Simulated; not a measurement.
## Relaxing GaC₃

Level of theory: DFT PBE, scalar-relativistic, plane waves, PAW. Cutoff 420 eV, Γ-centred k mesh, Gaussian smearing, no spin polarisation in the final step.

The start puts GaC₃ on the ReO3 structure type (Pm-3m, No. 221), with Ga in place of Re, C in place of O, at a guessed volume.

```yaml
crystal:
  lattice:
    - [3.70567, 0.00000, 0.00000]
    - [0.00000, 3.70567, 0.00000]
    - [0.00000, 0.00000, 3.70567]
  atoms:
    - { symbol: Ga, position: [0.00000, 0.00000, 0.00000] }
    - { symbol: C, position: [0.50000, 0.00000, 0.00000] }
    - { symbol: C, position: [0.00000, 0.50000, 0.00000] }
    - { symbol: C, position: [0.00000, 0.00000, 0.50000] }
```

Cell and atoms relax at zero pressure; the relaxation can't lower the symmetry of the start. After a coarse first stage the cell is made exact in the group found at 0.06 Å.

Energies over the elements count from the elements' standard structures at the same level, with no empirical corrections.

(1) What does it relax into?

(2) What are its volume, energy, density and gap?

Answers

(1) It keeps Pm-3m (No. 221). The result has the ReO3 structure. Conventional cell: a = 4.027 Å. Ga has 6 C at 2.01 Å; C is coordinated by 2 Ga at 2.01 Å.

Space group Pm-3m (No. 221). a = 4.027 Å, b = 4.027 Å, c = 4.027 Å, α = 90.00°, β = 90.00°, γ = 90.00°
```
atom site symmetry x y z
  Ga    1a m-3m  0.0000  0.0000  0.0000
   C    3d    4/mm.m  0.5000  0.0000  0.0000
```

(2) The volume per atom is 16.33 Å³. The density is 2.69 g/cm³, the energy over the elements is 3.70 eV/atom and the gap on the 12×12×12 mesh is 0 eV (a metal).

The final run used a 12×12×12 mesh on its 4-atom cell and 0.10 eV smearing. For metals, differences of a few meV/atom aren't resolved. Symmetry constrained the relaxation, so the result can be a saddle point.

Cost: 3 runs of about 0.72 core-minutes in all, on Arm Neoverse V2 (shared hosts).